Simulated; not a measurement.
Deforming CuO

```
Cu O
1.0
     2.63683    0.00000    0.00000
     0.00000    2.63683    0.00000
     0.00000    0.00000    2.63683
Cu O
1 1
Direct
  0.00000 0.00000 0.00000
  0.50000 0.50000 0.50000
```

Atoms are numbered in the order listed.

The structure comes from a relaxation in the same program, started in the CsCl type, and has space group Pm-3m. Whether it is a known phase or the ground state wasn't checked.

Theory: DFT, PBE, all-electron LAPW, scalar-relativistic.

The runs use a Γ-centred 12×12×12 k mesh, Fermi–Dirac smearing of 0.08 eV, basis error target 0.25 meV/atom, no spin polarisation.

The unchanged cell is at -0.02 GPa.

In a metal, stresses and small energies carry noise from the k mesh.

x, y and z are the Cartesian axes of the cell as listed; fractional coordinates follow a strain, and an engineering shear is twice the off-diagonal strain component.

(1) One change gave: energy change -2 meV/atom; stress change (xx, yy, zz, yz, xz, xy) 0.11, 0.11, -0.04, 0.00, 0.00, -2.44 GPa, compression positive. Which change was it?
A. z strained by -3 % at fixed volume
B. xy engineering shear strain of -3 %
C. atom 1 (Cu) moved by (0.2000, 0.0000, 0.0000) Å

Answers

(1) B. For z strained by -3 % at fixed volume: energy change +10 meV/atom; stress change (xx, yy, zz, yz, xz, xy) -3.65, -3.65, 8.16, 0.00, 0.00, 0.00 GPa, compression positive. For atom 1 (Cu) moved by (0.2000, 0.0000, 0.0000) Å: energy change +3 meV/atom; stress change (xx, yy, zz, yz, xz, xy) 2.78, 2.44, 2.44, 0.00, 0.00, 0.00 GPa, compression positive; change of the force on Cu1 (0.016, 0.000, 0.000) eV/Å.

Timing: 4 timed runs behind this (inputs of 2 atoms) took 21 to 54 s of wall time each, on one thread of Arm Neoverse V2. Launch command: `dft run input.yaml --threads 1 --pin off --max-ram 2048MiB --backend cpu --events-out ev --progress --plain --runs-dir out`. The hosts were shared, so the times are rough. The program was a development build.
